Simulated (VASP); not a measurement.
# MgSe in VASP 6.6.1, single-point calculation

INCAR

```
LREAL = .FALSE.
EDIFF = 1E-7
SIGMA = 0.02
ISMEAR = -1
NSW = 0
NELM = 120
LWAVE = .FALSE.
PREC = Accurate
LCHARG = .FALSE.
GGA = RP
ENCUT = 520
ISIF = 2
NBANDS = 11
IBRION = -1
LASPH = .FALSE.
```

KPOINTS

```
KPOINTS created by Atomic Simulation Environment
0
Gamma
8 8 8
0 0 0
```

POSCAR

```
Mg Se
 1.0000000000000000
    -0.0000000000000000    2.9735414862069010    2.9735414862069010
     2.9735414862069010    0.0000000000000000    2.9735414862069010
     2.9735414862069010    2.9735414862069010    0.0000000000000000
 Mg  Se
   1   1
Cartesian
  0.0000000000000000  0.0000000000000000 -0.0000000000000000
  1.4867707431034505  1.4867707431034505  1.4867707431034505
```

The recommended PBE PAW datasets give the neutral cell 8 valence electrons.

Command

```
mpirun -np 1 vasp_std
```

OSZICAR

```
N       E                     dE             d eps       ncg     rms          rms(c)
DAV:   1     0.258348098063E+02    0.25835E+02   -0.33146E+03   646   0.576E+02
DAV:   2    -0.553591721624E+01   -0.31371E+02   -0.30265E+02   758   0.922E+01
DAV:   3    -0.734309292797E+01   -0.18072E+01   -0.18050E+01   766   0.254E+01
DAV:   4    -0.735527996796E+01   -0.12187E-01   -0.12186E-01   767   0.252E+00
DAV:   5    -0.735537861498E+01   -0.98647E-04   -0.98647E-04   794   0.216E-01    0.313E+00
DAV:   6    -0.705061838782E+01    0.30476E+00   -0.63813E-01   698   0.288E+00    0.198E+00
DAV:   7    -0.702577218903E+01    0.24846E-01   -0.27061E-01   707   0.207E+00    0.109E+00
DAV:   8    -0.703726722433E+01   -0.11495E-01   -0.25200E-02   701   0.820E-01    0.380E-01
DAV:   9    -0.703705679403E+01    0.21043E-03   -0.48282E-04   743   0.112E-01    0.213E-01
DAV:  10    -0.703742853998E+01   -0.37175E-03   -0.88945E-04   692   0.139E-01    0.382E-02
DAV:  11    -0.703749631153E+01   -0.67772E-04   -0.18628E-04   734   0.575E-02    0.430E-02
DAV:  12    -0.703750452860E+01   -0.82171E-05   -0.39133E-05   743   0.271E-02    0.874E-03
DAV:  13    -0.703750445944E+01    0.69162E-07   -0.11544E-06   734   0.532E-03    0.404E-03
DAV:  14    -0.703750440560E+01    0.53844E-07   -0.27265E-07   743   0.243E-03
   1 F= -.70375044E+01 E0= -.70375044E+01  d E =-.266875E-10
```

From OUTCAR

```
k-points           NKPTS =     29   k-points in BZ     NKDIM =     29   number of bands    NBANDS=     11

   NELECT =       8.0000    total number of electrons

   dimension x,y,z NGX =    32 NGY =   32 NGZ =   32
   dimension x,y,z NGXF=    64 NGYF=   64 NGZF=   64

  energy-cutoff  :      520.00
  volume of cell :       52.58
      direct lattice vectors                 reciprocal lattice vectors
     0.000000000  2.973541486  2.973541486    -0.168149663  0.168149663  0.168149663
     2.973541486  0.000000000  2.973541486     0.168149663 -0.168149663  0.168149663
     2.973541486  2.973541486  0.000000000     0.168149663  0.168149663 -0.168149663

 k-points in reciprocal lattice and weights: KPOINTS created by Atomic Simulation Env
   0.00000000  0.00000000  0.00000000       0.002
   0.12500000  0.00000000  0.00000000       0.016
   0.25000000  0.00000000  0.00000000       0.016
   0.37500000  0.00000000  0.00000000       0.016
   0.50000000  0.00000000  0.00000000       0.008
   0.12500000  0.12500000  0.00000000       0.012
   0.25000000  0.12500000  0.00000000       0.047
   0.37500000  0.12500000  0.00000000       0.047
   ...

 E-fermi :   1.1616

 k-point     1 :       0.0000    0.0000    0.0000
  band No.  band energies     occupation
      1     -10.7827      2.00000
      2       0.7731      2.00000
      3       0.7731      2.00000
      4       0.7731      2.00000
      5       3.6124      0.00000
      6       7.9708      0.00000
      7       7.9708      0.00000
      8       7.9708      0.00000
      9      11.0862      0.00000
     10      11.0862      0.00000
     11      12.6981      0.00000

 k-point     2 :       0.1250    0.0000    0.0000
  band No.  band energies     occupation
      1     -10.7103      2.00000
      2       0.0311      2.00000
      3       0.7136      2.00000
      4       0.7136      2.00000
      5       4.3248      0.00000
      6       7.8222      0.00000
      7       8.1456      0.00000
      8       8.1456      0.00000
      9      10.5771      0.00000
     10      10.5771      0.00000
     11      12.6648      0.00000

 k-point     3 :       0.2500    0.0000    0.0000
  band No.  band energies     occupation
      1     -10.5248      2.00000
      2      -1.1506      2.00000
      3       0.5800      2.00000
      4       0.5800      2.00000
      5       5.1107      0.00000
      6       8.0675      0.00000
      7       8.2319      0.00000
      8       8.2319      0.00000
      9      10.5700      0.00000
     10      10.5700      0.00000
     11      11.8618      0.00000

 k-point     4 :       0.3750    0.0000    0.0000
  band No.  band energies     occupation
      1     -10.3207      2.00000
      2      -2.0441      2.00000
      3       0.4585      2.00000
      4       0.4585      2.00000
      5       5.2013      0.00000
      6       7.9436      0.00000
      7       7.9436      0.00000
      8       8.8653      0.00000
      9      11.8118      0.00000
     10      11.8118      0.00000
     11      11.8570      0.00000

 k-point     5 :       0.5000    0.0000    0.0000
  band No.  band energies     occupation
      1     -10.2296      2.00000
      2      -2.3756      2.00000
      3       0.4111      2.00000
      4       0.4111      2.00000
      5       5.1541      0.00000
      6       7.7940      0.00000
      7       7.7940      0.00000
      8       9.1439      0.00000
      9      12.5638      0.00000
     10      13.5739      0.00000
     11      13.5739      0.00000

 ...

  Total        0.8319430      0.8319430      0.8319430      0.0000000      0.0000000     -0.0000000
  in kB       25.3484924     25.3484924     25.3484924      0.0000000      0.0000000     -0.0000000
  external PRESSURE =      25.3484924 kB  Pullay stress =       0.0000000 kB

 POSITION                                       TOTAL-FORCE (eV/Angst)
 -----------------------------------------------------------------------------------
      0.00000      0.00000      0.00000         0.000000      0.000000      0.000000
      1.48677      1.48677      1.48677        -0.000000     -0.000000     -0.000000
 -----------------------------------------------------------------------------------
    total drift:                               -0.000000     -0.000000     -0.000000

  FREE ENERGIE OF THE ION-ELECTRON SYSTEM (eV)
  ---------------------------------------------------
  free  energy   TOTEN  =        -7.0375044056 eV

  energy  without entropy=       -7.0375044056  energy(sigma->0) =       -7.03750441
```

It converged. Results: gap between bands v and c on the k mesh 2.84 eV; least direct gap on the k mesh 2.84 eV; pressure 2.5 GPa. Band v is the last that the valence electrons fill when counted band by band, and c is the next.

On sound settings PBE gives a gap of 2.64 eV on its mesh and a pressure of 1.1 GPa for the intended cell.

The run took about 9.6 s on one core of a shared host (Intel Xeon Platinum 8488C) and held 0.17 GiB at most.
